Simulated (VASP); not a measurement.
# PbF₂: optical spectrum of independent particles, by functional and spin-orbit coupling

PbF₂, Fm-3m (no. 225), 3 atoms in the cell.

| Functional | Spin-orbit coupling | ε at zero frequency, electronic | Refractive index at 633 nm | Refractive index at 1064 nm | Direct gap on the mesh (eV) | Time (s) |
|---|---|---|---|---|---|---|
| PBE | no | 3.54 | 1.93 | 1.90 | 4.57 | 15 |
| LDA | no | 3.69 | 1.98 | 1.94 | 4.38 | 14 |
| PBEsol | no | 3.62 | 1.96 | 1.92 | 4.46 | 15 |
| r2SCAN | no | 3.26 | 1.84 | 1.82 | 5.08 | 84 |
| TB-mBJ | no | 2.79 | 1.69 | 1.68 | 5.96 | 120 |
| SCAN | no | 3.34 | 1.87 | 1.84 | 4.95 | 96 |
| PBE | yes | 3.65 | 1.97 | 1.93 | 4.29 | 67 |
| TB-mBJ | yes | 2.85 | 1.72 | 1.70 | 5.56 | 791 |

Limits: rows 1, 2, 3, 4, 5, 6: spin-orbit coupling is left out, which can matter with atoms this heavy; the pull between electron and hole is left out.

## Input of the first row

INCAR:
```
PREC = Accurate
ENCUT = 460
ISMEAR = 0
SIGMA = 0.02
EDIFF = 1E-7
LASPH = T
KPAR = 4
LWAVE = T
LCHARG = F
LOPTICS = T
ALGO = Normal
NBANDS = 34
NEDOS = 2000
CSHIFT = 0.1
GGA = PE
```

KPOINTS:
```
k-points
0
Gamma
  10 10 10
```

POSCAR:
```
PbF2
1.0
    0.0000000000      2.9636600000      2.9636600000
    2.9636600000      0.0000000000      2.9636600000
    2.9636600000      2.9636600000      0.0000000000
Pb F
1 2
Direct
    0.0000000000      0.0000000000      0.0000000000
    0.7500000000      0.7500000000      0.7500000000
    0.2500000000      0.2500000000      0.2500000000
```

Commands:
```
cat potpaw_PBE.64/Pb_d/POTCAR potpaw_PBE.64/F/POTCAR > POTCAR
mpirun -np 4 vasp_std > vasp.out
```

Changes of row 7 against the first:
```
- NBANDS = 34
+ NBANDS = 68
+ LSORBIT = True
+ MAGMOM = 9*0
+ GGA_COMPAT = False
- mpirun -np 4 vasp_std > vasp.out
+ mpirun -np 4 vasp_ncl > vasp.out
```

VASP 6.6.1 took 15 s on 4 cores (AMD EPYC 9R45 (Zen 5)), a shared host.
